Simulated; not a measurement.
Theory: DFT PBE, scalar-relativistic, plane waves, PAW. All cells share a 420 eV cutoff and Γ-centred k meshes spaced at most about 0.3 Å⁻¹ (about 0.25 or finer for metals, 2π included). No spin polarisation.

Each guess is relaxed in cell and atoms at zero pressure, on a coarse mesh first where it starts far from rest and then on a converged one. The steps can't lower the symmetry of the start, but it can rise. Energies are static (0 K, no zero-point motion).

Two unrelaxed guesses for Al₄GeRu:

A.

```
CELL_PARAMETERS angstrom
-2.57932 2.57932 3.49680
2.57932 -2.57932 3.49680
2.57932 2.57932 -3.49680
ATOMIC_POSITIONS crystal
Al 0.29120 0.29120 0.33060
Al 0.70880 0.03940 0.00000
Al 0.96060 0.96060 0.66940
Al 0.03940 0.70880 0.00000
Ge 0.00000 0.00000 0.00000
Ru 0.50000 0.50000 0.00000
```

B.

```
CELL_PARAMETERS angstrom
0.00000 3.52885 3.52885
3.52885 0.00000 3.52885
3.52885 3.52885 0.00000
ATOMIC_POSITIONS crystal
Al 0.62388 0.62388 0.62388
Al 0.12835 0.62388 0.62388
Al 0.62388 0.12835 0.62388
Al 0.62388 0.62388 0.12835
Ge 0.25000 0.25000 0.25000
Ru 0.00000 0.00000 0.00000
```

Question: Do they relax into the same structure? If not, which is lower?

Answer: No. A ends lower, by 244 meV/atom. A: I-42m at 15.5 Å³/atom → I4/mmm at 18.0 Å³/atom; B: F-43m at 14.6 Å³/atom → F-43m at 16.0 Å³/atom. Counting Al or Ru atoms around Ge (for each partner element, those within 1.25 times its shortest distance or 1.15 times the sum of covalent radii, where it is the nearest in units of that sum or under 1.3; the shortest distance is added where it exceeds 1.18 times the sum of covalent radii), the end of A has Ge 10 and the end of B has Ge 16 from 3.0 Å. End of A. Conventional cell: a = 5.892 Å, c = 6.225 Å. Al has 2 Ge at 2.60 Å, 2 Ru at 2.60 Å and 6 Al at 2.95–3.11 Å; around Ge lie 8 Al at 2.60 Å and 2 Ru at 3.11 Å; around Ru lie 8 Al at 2.60 Å and 2 Ge at 3.11 Å. End of B. Conventional cell: a = 7.267 Å. Al is surrounded by 6 Al at 2.56–2.58 Å, 3 Ru at 3.01 Å and 3 Ge at 3.01 Å; Ge is surrounded by 12 Al at 3.01 Å and 4 Ru at 3.15 Å; around Ru lie 12 Al at 3.01 Å and 4 Ge at 3.15 Å.

Ends held by symmetry can be saddle points. Neither end is the lowest form computed: that has space group P1 (No. 1) and lies 133 meV/atom below the better end. Some candidate types were left out of the draw beforehand, so a known form may be missing.
